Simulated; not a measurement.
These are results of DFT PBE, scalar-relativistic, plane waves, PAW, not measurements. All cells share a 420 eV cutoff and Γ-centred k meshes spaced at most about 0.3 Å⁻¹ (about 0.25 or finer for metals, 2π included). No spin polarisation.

All energies are static (0 K, no zero-point motion).

Compare these two cells of La5Lu2F, each relaxed at this level.

1. Space group P-3m1 (No. 164), trigonal, a = 3.684 Å, c = 20.918 Å. La on a site of symmetry 3m has 3 Lu at 3.57 Å and 9 La at 3.68–3.71 Å; La on a second site of symmetry 3m has 3 F at 2.72 Å, 9 La at 3.68–3.71 Å and 3 La at 4.00 Å; around La on a site of symmetry -3m lie 6 Lu at 3.57 Å and 6 La at 3.68 Å; Lu is surrounded by 6 La at 3.57 Å and 6 Lu at 3.68 Å; F is surrounded by 6 La at 2.72 Å.

2. Space group P3m1 (No. 156), trigonal, a = 3.680 Å, c = 21.070 Å. La on its first site is surrounded by 3 F at 2.71 Å, 9 La at 3.68–3.73 Å and 3 La at 4.01 Å; around La on its second site lie 3 F at 2.73 Å, 9 La at 3.68–3.69 Å and 3 La at 4.01 Å; around La on its third site lie 12 La at 3.68–3.78 Å; around Lu on its first site lie 3 Lu at 3.42 Å, 3 La at 3.61 Å and 6 Lu at 3.68 Å; F is surrounded by 6 La at 2.71–2.73 Å; 3 more sites not described.

Question: Which arrangement of the elements on these sites is preferred, and by what margin?

Answer: They are level within the accuracy (2 meV/atom apart, with cell 1 the lower in these runs). The two share one framework of sites and differ in which element sits where. Cell 1 has space group P-3m1 (No. 164), 30.7 Å³/atom and no gap on its mesh; cell 2 has space group P3m1 (No. 156), 30.9 Å³/atom and no gap. Counting La or Lu atoms around F (for each partner element, those within 1.25 times its shortest distance or 1.15 times the sum of covalent radii, where it is the nearest in units of that sum or under 1.3), cell 1 and cell 2 both have F 6. Both come from invented guesses.

For metals, differences of a few meV/atom aren't resolved. Cells relaxed within their symmetry can be saddle points.
